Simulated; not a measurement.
Computed with DFT PBE, scalar-relativistic, plane waves, PAW. All cells share a 420 eV cutoff and Γ-centred k meshes spaced at most about 0.3 Å⁻¹ (about 0.25 or finer for metals, 2π included). No spin polarisation in the final relaxations.

All energies are static (0 K, no zero-point motion).

Two relaxed structures of Zn3S2O:

A.

```xyz
6
Lattice="3.4519 0.0000 0.0000 -1.7259 2.9894 0.0000 0.0000 0.0000 8.3293" Properties=species:S:1:pos:R:3 pbc="T T T"
Zn    1.7259    0.9965    7.1662
Zn    0.0000    1.9929    1.1631
Zn    0.0000    0.0000    4.1646
S     1.7259    0.9965    2.6545
S     0.0000    1.9929    5.6748
O     0.0000    0.0000    0.0000
```

B.

```xyz
6
Lattice="-1.7444 1.7444 7.6591 1.7444 -1.7444 7.6591 1.7444 1.7444 -7.6591" Properties=species:S:1:pos:R:3 pbc="T T T"
Zn    0.0000    0.0000   13.3153
Zn    0.0000    0.0000    2.0028
Zn    0.0000    0.0000    7.6591
S     0.0000    0.0000   10.0093
S     0.0000    0.0000    5.3088
O     0.0000    0.0000    0.0000
```

Task: Which form is favoured at zero pressure, and by what margin per atom?

Result: B is lower, by 45 meV/atom. A has S and O ordered on rock salt sites, space group P-3m1 (No. 164), 14.3 Å³/atom and no gap on its mesh; B has S and O ordered on rock salt sites, space group I4/mmm (No. 139), 15.5 Å³/atom and no gap. Counting O or S atoms around Zn (for each partner element, those within 1.25 times its shortest distance or 1.15 times the sum of covalent radii, where it is the nearest in units of that sum or under 1.3; a slash parts the counts of unlike sites), A has Zn 6 and B has Zn 2/5. In A, Zn on a site of symmetry 3m is surrounded by 3 O at 2.31 Å and 3 S at 2.49 Å; around S lie 6 Zn at 2.49–2.50 Å; O has 6 Zn at 2.31 Å; 1 more site not described. In B, Zn on a site of symmetry 4mm is surrounded by 1 O at 2.00 Å and 4 S at 2.49 Å; around S lie 1 Zn at 2.35 Å and 4 Zn at 2.49 Å; O has 2 Zn at 2.00 Å and 4 Zn at 2.47 Å; 1 more site not described. Both come from invented guesses. A third cell relaxed alike, in I-4m2, lies 256 meV/atom below the lower of the two.

No dispersion correction is applied, so the spacing and binding between layers, chains or molecules are poorly described (I4/mmm), and this can change margins and order among such cells. The zero gap of I4/mmm may come from the functional, which often closes small gaps. Cells relaxed within their symmetry can be saddle points.

Cost: 3 of the runs behind this (PBE cell relaxation; inputs of 6 atoms) took 68 s to 7.9 min of wall time each, on one thread of Arm Neoverse V1. Launch command: `dft run input.yaml --threads 1 --pin off --max-ram 2560MiB --backend cpu --events-out ev --progress --plain --runs-dir out`. The hosts were shared, and the program was a development build.
